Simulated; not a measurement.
# Relaxation path: GaP (wurtzite type)

DFT, PBE, PAW with the program's default frozen-core files, scalar-relativistic; a Γ-centred 9×9×5 k mesh, Fermi–Dirac smearing of 0.08 eV, no spin polarisation. The run relaxes shape and atoms at held volume.

Command: `dft run input.yaml --threads 1 --pin off --max-ram 3072MiB --backend cpu --events-out ev --progress --plain --runs-dir out` It took 23 s on 1 thread of Intel(R) Xeon(R) Platinum 8488C (Sapphire Rapids), with other jobs on the host, peak memory 0.43 GiB.

PAW: frozen-core files, cutoff 420 eV; forces are relaxed below 0.005 eV/Å.

Each step lists its free energy a cell above the last geometry, the pressure, the cell vectors (Å), and Cartesian positions (Å) with forces (eV/Å).

The first step:

```
step 1  dF = 33.11 meV  P = 89.6 GPa
  cell 3.3450 0.0000 0.0000  -1.6725 2.8969 0.0000  0.0000 0.0000 5.5114
  Ga 0.0000 1.9312 0.0053   0.0000 0.0000 0.2756
  Ga 1.6725 0.9656 2.7610   0.0000 0.0000 0.2756
  P 0.0000 1.9312 2.0670   0.0000 0.0000 -0.2756
  P 1.6725 0.9656 4.8227   0.0000 0.0000 -0.2756
```

Task: Where does the relaxation end, and by which steps?

Result: After 5 geometries, with conventional a, b, c = 3.293, 3.293, 5.688 Å, at 13.351 Å³/atom and 88.2 GPa in space group P6_3mc, with a shortest distance of 2.048 Å. The further steps:
```
step 2  dF = 11.54 meV  P = 89.1 GPa
  cell 3.3197 0.0000 0.0000  -1.6598 2.8749 0.0000  0.0000 0.0000 5.5958
  Ga 0.0000 1.9166 0.0222   0.0000 0.0000 0.2954
  Ga 1.6598 0.9583 2.8201   0.0000 0.0000 0.2954
  P 0.0000 1.9166 2.0818   0.0000 0.0000 -0.2954
  P 1.6598 0.9583 4.8798   0.0000 0.0000 -0.2954
step 3  dF = 26.07 meV  P = 87.5 GPa  (not accepted)
  cell 3.2838 0.0000 0.0000  -1.6419 2.8439 0.0000  0.0000 0.0000 5.7186
  Ga 0.0000 1.8959 0.0654   0.0000 0.0000 -0.8901
  Ga 1.6419 0.9480 2.9247   0.0000 0.0000 -0.8901
  P 0.0000 1.8959 2.0849   0.0000 0.0000 0.8901
  P 1.6419 0.9480 4.9442   0.0000 0.0000 0.8901
step 4  dF = 1.21 meV  P = 88.5 GPa
  cell 3.3022 0.0000 0.0000  -1.6511 2.8598 0.0000  0.0000 0.0000 5.6553
  Ga 0.0000 1.9065 0.0379   0.0000 0.0000 0.0698
  Ga 1.6511 0.9533 2.8656   0.0000 0.0000 0.0698
  P 0.0000 1.9065 2.0885   0.0000 0.0000 -0.0698
  P 1.6511 0.9533 4.9161   0.0000 0.0000 -0.0698
step 5  dF = 0.00 meV  P = 88.2 GPa
  cell 3.2926 0.0000 0.0000  -1.6463 2.8515 0.0000  0.0000 0.0000 5.6880
  Ga 0.0000 1.9010 0.0453   0.0000 0.0000 -0.0004
  Ga 1.6463 0.9505 2.8893   0.0000 0.0000 -0.0004
  P 0.0000 1.9010 2.0934   0.0000 0.0000 0.0004
  P 1.6463 0.9505 4.9374   0.0000 0.0000 0.0004
step 6  dF = -0.15 meV  P = 88.2 GPa  (same geometry on a basis chosen anew; earlier energies don't compare to the last digit)
  cell 3.2926 0.0000 0.0000  -1.6463 2.8515 0.0000  0.0000 0.0000 5.6880
  Ga 0.0000 1.9010 0.0453   0.0000 0.0000 -0.0009
  Ga 1.6463 0.9505 2.8893   0.0000 0.0000 -0.0009
  P 0.0000 1.9010 2.0934   0.0000 0.0000 0.0009
  P 1.6463 0.9505 4.9374   0.0000 0.0000 0.0009
```
